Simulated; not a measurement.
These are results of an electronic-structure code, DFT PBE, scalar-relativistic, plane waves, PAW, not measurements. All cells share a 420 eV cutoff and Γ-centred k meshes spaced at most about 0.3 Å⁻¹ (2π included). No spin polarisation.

Each guess is relaxed in cell and atoms at zero pressure, on a coarse mesh first where it starts far from rest and then on a converged one. The steps can't lower the symmetry of the start, but it can rise. Energies are static (0 K, no zero-point motion).

Two unrelaxed guesses for Cd₃Te₂Se:

A.

```cif
data_structure
_symmetry_space_group_name_H-M 'P3m1'
_symmetry_Int_Tables_number 156
_cell_length_a 4.3062
_cell_length_b 4.3062
_cell_length_c 10.5479
_cell_angle_alpha 90.000
_cell_angle_beta 90.000
_cell_angle_gamma 120.000
_cell_volume 169.39
loop_
_atom_site_label
_atom_site_type_symbol
_atom_site_symmetry_multiplicity
_atom_site_Wyckoff_symbol
_atom_site_fract_x
_atom_site_fract_y
_atom_site_fract_z
_atom_site_occupancy
Cd1 Cd 1 a 0.00000 0.00000 0.00000 1
Cd2 Cd 1 b 0.33333 0.66667 0.66667 1
Cd3 Cd 1 c 0.66667 0.33333 0.33333 1
Te1 Te 1 a 0.00000 0.00000 0.75000 1
Te2 Te 1 c 0.66667 0.33333 0.08333 1
Se1 Se 1 b 0.33333 0.66667 0.41667 1
```

B.

```cif
data_structure
_symmetry_space_group_name_H-M 'P3m1'
_symmetry_Int_Tables_number 156
_cell_length_a 4.3062
_cell_length_b 4.3062
_cell_length_c 10.5479
_cell_angle_alpha 90.000
_cell_angle_beta 90.000
_cell_angle_gamma 120.000
_cell_volume 169.39
loop_
_atom_site_label
_atom_site_type_symbol
_atom_site_symmetry_multiplicity
_atom_site_Wyckoff_symbol
_atom_site_fract_x
_atom_site_fract_y
_atom_site_fract_z
_atom_site_occupancy
Cd1 Cd 1 b 0.33333 0.66667 0.00000 1
Cd2 Cd 1 c 0.66667 0.33333 0.66667 1
Cd3 Cd 1 a 0.00000 0.00000 0.33333 1
Te1 Te 1 c 0.66667 0.33333 0.91667 1
Te2 Te 1 b 0.33333 0.66667 0.25000 1
Se1 Se 1 a 0.00000 0.00000 0.58333 1
```

Task: Which guess leads to the lower structure, and by how much?

Result: Both fall into one structure. A: P3m1 at 28.2 Å³/atom → P3m1 at 34.0 Å³/atom; B: P3m1 at 28.2 Å³/atom → P3m1 at 34.0 Å³/atom. Conventional cell: a = 4.583 Å, c = 11.219 Å. Around Cd on its first site lie 4 Te at 2.84–2.85 Å; Cd on its second site is surrounded by 1 Se at 2.68 Å and 3 Te at 2.84 Å; Te on its first site is surrounded by 4 Cd at 2.84–2.85 Å; around Se lie 4 Cd at 2.68–2.76 Å; 2 more sites not described.

```
Cd Te Se
1.0
     4.58280    0.00000    0.00000
    -2.29140    3.96882    0.00000
     0.00000    0.00000   11.21911
Cd Te Se
3 2 1
Direct
  0.00000 0.00000 0.99945
  0.33333 0.66667 0.65386
  0.66667 0.33333 0.34615
  0.00000 0.00000 0.74511
  0.66667 0.33333 0.09070
  0.33333 0.66667 0.41473
```

Ends held by symmetry can be saddle points. This end isn't the lowest form computed: that has Te and Se ordered on zinc blende sites, space group I-4m2 (No. 119) and lies 4 meV/atom below it. These runs have no spin–orbit coupling, which can matter for Te. Some candidate types were left out of the draw beforehand, so a known form may be missing.
